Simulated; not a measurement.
Input

```yaml
crystal:
  lattice:
    - [3.6433391313, 0.0, 0.0]
    - [-1.8216695656, 3.1552242423, 0.0]
    - [0.0, 0.0, 11.6692559781]
  atoms:
    - { symbol: Tl, position: [0.0, 1.0, 0.0] }
    - { symbol: Tl, position: [0.0, 0.0, 0.5] }
    - { symbol: Tl, position: [0.3333333333, 0.6666666667, 0.25] }
    - { symbol: Tl, position: [0.6666666667, 0.3333333333, 0.75] }
hamiltonian:
  xc: rpbe
  pseudopotentials:
    kind: paw
    paw:
      Tl: "pseudopotentials/Tl.paw"
basis:
  ecutwfc: 420
  fft_grid_basis: typed
kpoints:
  mp_grid: { grid: [11, 11, 3], shift: [0, 0, 0] }
magnetization:
  spin_polarized: false
scf:
  occupations: { method: fermi_dirac, width: 0.1 }
  lower_state_search: "off"
output:
  stress: true
  write_density: true
  write_potential: true
  elf: true
  volumetric_format: npy
```

Terminal output

```
Engine: dft, aarch64-unknown-linux-gnu
Pseudopotentials: kind: paw
Pseudopotential: Tl, paw, valence charge 13, recommended cutoff 420 eV (normal) 
Functional definition: RPBE
  parameter kappa = 0.804
  parameter beta = 0.06672455060314922
  exchange = rpbe_x(kappa = kappa, mu = beta*pi^2/3)
  correlation = pbe_c(beta = beta)
Crystal: 4 atoms, lattice volume = 134.145 Å³
Basis set: ecut = 420 eV, 2583 PW (Γ)
Bands: 32, of which v1, the nominal top of the filled ones, is band 26 counted from 1 (25 counted from 0)
Symmetry: 24 space group operations
Space group: P63/mmc (ITA 194), of the structure as read, at distance tolerance 5.1e-5 Å
k-points: 32 of 363
Non-local potential: Tl, projectors of the file, l = 0: 2, l = 1: 2, l = 2: 2, l = 3: 1
PAW form: soft (Blöchl's): semilocal exchange-correlation on the pseudo side does not see the compensation charge
PAW frozen core: Tl, regenerated for the run's functional, and the local potential with it (the file was generated under x = pbe(κ = 0.804, μ = 0.2195149727645171), c = pbe(β = 0.06672455060314922))
PAW one-centre angular grid: Tl, 590 points (default); XC on 64 Gauss nodes
Initial density: superposition of atomic densities (neutral atoms: chi_scale 0, normalization atom), corrected by the library's trained network
Initial wavefunctions: pseudopotential atomic-orbital guess
Functional: x = rpbe, c = pbe(β = 0.06672455060314922)
SCF iter   1: F=—  HF=-45836.443377 eV  |F-HF|=—  |Δ(HF+E_count)|=         —  Δρ=2.00e-3  dr2=5.99e-3  ethr=1.77e-3  ⟨swp⟩=6.2  Hψ=4156  notcnv=0
SCF iter   2: F=—  HF=-45836.437046 eV  |F-HF|=—  |Δ(HF+E_count)|=   6.33e-3  Δρ=8.56e-4  dr2=1.42e-3  ethr=1.15e-5  ⟨swp⟩=2.8  Hψ=2214  notcnv=0
SCF iter   3: F=—  HF=-45836.436718 eV  |F-HF|=—  |Δ(HF+E_count)|=   3.28e-4  Δρ=2.28e-4  dr2=1.66e-4  ethr=2.72e-6  ⟨swp⟩=2.0  Hψ=1669  notcnv=0
SCF iter   4: F=—  HF=-45836.436737 eV  |F-HF|=—  |Δ(HF+E_count)|=   1.93e-5  Δρ=5.11e-5  dr2=7.67e-6  ethr=3.18e-7  ⟨swp⟩=2.1  Hψ=1262  notcnv=0
SCF iter   5: F=—  HF=-45836.436739 eV  |F-HF|=—  |Δ(HF+E_count)|=   1.19e-6  Δρ=1.49e-5  dr2=4.18e-7  ethr=1.48e-8  ⟨swp⟩=2.0  Hψ=1210  notcnv=0
SCF iter   6: F=-45836.436739 eV  HF=-45836.436739 eV  |F-HF|=2.38e-8  |Δ(HF+E_count)|=   4.24e-7  Δρ=5.51e-6  dr2=3.80e-8  ethr=1.92e-10  ⟨swp⟩=9.8  Hψ=6647  notcnv=0
SCF 1 converged in 6 iterations: F = -45836.436739 eV  dr2 = 3.80e-8
SCF converged after 6 iterations
Free energy (F): -45836.436739 eV
Harris-Foulkes:  -45836.436739 eV  (|F-HF|=2.38e-8)
Internal energy: -45836.354728 eV  (E = F + TS)
E sigma→0 (E₀):  -45836.395734 eV
Entropy (-TS):   -0.082011 eV (-20.503 meV/atom)
Fermi energy:    8.475850 eV
--- Per-component energies (eV) ---
  E_band       = -64.796923
  E_kinetic    = 1331.381187
  E_local      = -3868.013255  (includes V_loc(G=0)·N_el)
  E_nonlocal   = 1267.218372
  E_hartree    = 1429.174244
  E_xc         = -922.976848
  E_vxc        = -564.812068  (∫ρ·V_xc dr)
  E_paw        = -40714.695472  (= ΣΔE_a)
  E_vpaw       = -1088.915526  (= ΣTr[D̂ρ^β])
  E_aug_tail   = 0.000138  (compensation charges beyond the density's cutoff)
  E_ewald      = -4358.839164
  E_core_change = 0.396071  (= ΣΔE_core)
  E_smearing   = -0.082011  (= −TS)
  E_closure    = 0.000000  (closes the sum)
  Σ components = -45836.436739   (vs F -45836.436739, Δ=0.00e0)
--- Stress (GPa, compression-positive) ---
       -0.000347      -0.000000       0.000000
       -0.000000      -0.000347       0.000000
        0.000000       0.000000      -0.007536
  P = ⅓ Tr σ = -0.0027 GPa (-0.027 kbar)
--- Band table (eV; the first three rows and the last of 32) ---
  k-point 0: bands = ["-3.1486", "-3.0842", "-3.0749", "-3.0632", "-3.0632", "-3.0491", "-3.0491", "-3.0390", "-3.0117", "-3.0117", "-3.0046", "-3.0046", "-2.9165", "-2.9165", "-2.8363", "-2.8363", "-2.8041", "-2.8041", "-2.7136", "-2.7136", "-0.5750", "0.6238", "0.6331", "3.2844", "6.2302", "11.2906", "11.3001", "15.4716", "15.4716", "16.2832", "16.2832", "16.2990"]
  k-point 1: bands = ["-3.1384", "-3.1120", "-3.0539", "-3.0519", "-3.0519", "-3.0417", "-3.0408", "-3.0408", "-3.0257", "-3.0257", "-3.0190", "-3.0190", "-2.8986", "-2.8986", "-2.8650", "-2.8650", "-2.7687", "-2.7687", "-2.7292", "-2.7292", "-0.4435", "-0.0436", "1.5517", "2.6214", "7.1638", "9.0417", "13.7752", "15.5751", "15.5751", "15.8672", "15.8672", "16.2879"]
  k-point 2: bands = ["-3.1333", "-3.0833", "-3.0808", "-3.0622", "-3.0529", "-3.0467", "-3.0378", "-3.0279", "-3.0021", "-2.9918", "-2.9910", "-2.9805", "-2.9343", "-2.9248", "-2.8403", "-2.8339", "-2.8164", "-2.8048", "-2.7352", "-2.7111", "-0.4413", "0.7570", "0.7667", "3.3756", "6.3958", "11.3473", "11.3595", "14.0167", "14.9019", "14.9935", "15.0318", "15.9365"]
  k-point 31: bands = ["-3.1640", "-3.1629", "-3.1013", "-3.0676", "-3.0452", "-3.0198", "-2.9946", "-2.9684", "-2.9390", "-2.9271", "-2.9016", "-2.8820", "-2.8587", "-2.8515", "-2.8198", "-2.8148", "-2.7466", "-2.7280", "-2.7121", "-2.7040", "3.6408", "3.7800", "4.0856", "4.1565", "7.5899", "7.6320", "8.2929", "8.5943", "9.0916", "9.4762", "9.8060", "10.6831"]
```

The RPBE equation of state behind this (4 atoms in its input) took 3.2 s of wall time on 2 threads (processor not recorded). The program was a development build.
